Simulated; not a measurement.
Theory: DFT PBE, scalar-relativistic, plane waves, PAW. All cells share a 420 eV cutoff and Γ-centred k meshes spaced at most about 0.3 Å⁻¹ (about 0.25 or finer for metals, 2π included). No spin polarisation in the final relaxations.

These are static total energies at zero pressure.

Compare these two cells of Si5Te, each relaxed at this level.

A.

```
Si Te
1.0
     8.25530    0.00000    0.00000
    -4.12765    7.14930    0.00000
     0.00000    0.00000    2.60410
Si Te
5 1
Direct
  0.50000 0.00000 0.00000
  0.00000 0.50000 0.00000
  0.50000 0.50000 0.00000
  0.33333 0.66667 0.00000
  0.66667 0.33333 0.00000
  0.00000 0.00000 0.00000
```

B.

```
Si Te
1.0
     3.29453    0.00000    0.00000
     0.00000    3.29453    0.00000
     0.00000    0.00000   10.00139
Si Te
5 1
Direct
  0.50000 0.50000 0.36212
  0.50000 0.50000 0.63788
  0.00000 0.00000 0.25364
  0.00000 0.00000 0.74636
  0.00000 0.00000 0.50000
  0.50000 0.50000 0.00000
```

Question: Which form is favoured at zero pressure, and by what margin per atom?

Answer: B is lower, by 276 meV/atom. A has space group P6/mmm (No. 191), 25.6 Å³/atom and no gap on its mesh; B has space group P4/mmm (No. 123), 18.1 Å³/atom and no gap. Counting Si atoms around Te (those within 1.25 times the shortest such distance or 1.15 times the sum of covalent radii, 1.27 where that leaves under three; a plus sign parts nearer from farther groups; the shortest distance is added where it exceeds 1.18 times the sum of covalent radii), A has Te 6+18 from 4.1 Å and B has Te 10 from 3.4 Å. A holds Si–Si nets (shortest 2.38 Å) and Te–Te chains (shortest 2.60 Å); B holds Si–Si nets (shortest 2.46 Å). The denser one is the lower, and pressure would at first widen the difference. Even the lower one lies +0.47 eV/atom against the reference forms of the elements (uncorrected), so neither is stable at this level. Both come from invented guesses. A third cell relaxed alike, in P-62m, lies 43 meV/atom below the lower of the two.

These runs have no spin–orbit coupling, which can matter for Te. Cells relaxed within their symmetry can be saddle points.

Time and hardware: 3 of the runs behind this (PBE cell relaxation; inputs of 6 atoms) took 3.2 to 6.7 min of wall time each, on one thread of AMD EPYC (Zen 3). Launch command: `dft run input.yaml --threads 1 --pin off --max-ram 2560MiB --backend cpu --events-out ev --progress --plain --runs-dir out`. The hosts were shared with other jobs. The program was a development build.
